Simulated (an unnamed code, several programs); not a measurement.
InGaBi₂ as one 4-atom ordering (P-4m2) on the zincblende lattice, relaxed with r2SCAN in the unnamed code (plane waves, PAW): space group P-4m2 (No. 115), tetragonal; a = 4.644 Å, c = 6.546 Å in the conventional setting, 35.29 Å³ an atom. Around Ga lie 4 Bi at 2.78 Å; around Bi lie 2 Ga at 2.78 Å and 2 In at 2.90 Å; around In lie 4 Bi at 2.90 Å. The cell was then scaled with its shape and fractional coordinates held, which makes it stiffer than a relaxed compression. (Calculated; spin-unpolarised; the phase may be known or hypothetical.)

```tsv
V (Å³/atom)	E (meV/atom)
33.172	19.53
34.231	5.11
35.289	0.00
37.407	12.07
```

**Question.** Pass a cubic E = c₀ + c₁u + c₂u² + c₃u³, with u = V − 35.025 Å³, through these points.

**Answer.** c₀ = 0.48, c₁ = -2.782, c₂ = 3.680, c₃ = -0.1973 (meV and Å³).

**Question.** Where is the minimum, and what bulk modulus follows?

**Answer.** dE/du = 0 at u = +0.390, so V₀ = 35.42 Å³. B = V₀ d²E/dV² = 35.42 × (2c₂ + 6c₃u) = 35.42 × 6.899 = 244 meV/Å³, and 1 meV/Å³ is 0.16022 GPa: 39 GPa. A third-order Birch-Murnaghan fit to all five points gives 35.42 Å³ and 39 GPa.

**Question.** Predict the energy and the pressure at the withheld volume, 36.348 Å³.

**Answer.** With u = +1.323: E ≈ 2.78 meV and P = −dE/dV ≈ -0.95 GPa. The run gives 2.73 meV and, from its stress, -0.94 GPa.

Timing: 5 of the runs behind this (r2SCAN single point; inputs of 4 atoms) took 9.6 to 11 s of wall time each (median 9.9 s), on 2 threads of Arm Neoverse V1. Launch command: `dft run input.yaml --threads 2 --pin off --max-ram 2764MiB --backend cpu --events-out ev --progress --plain --runs-dir out`. The hosts were shared, so the times are rough. The unnamed code was a development build.
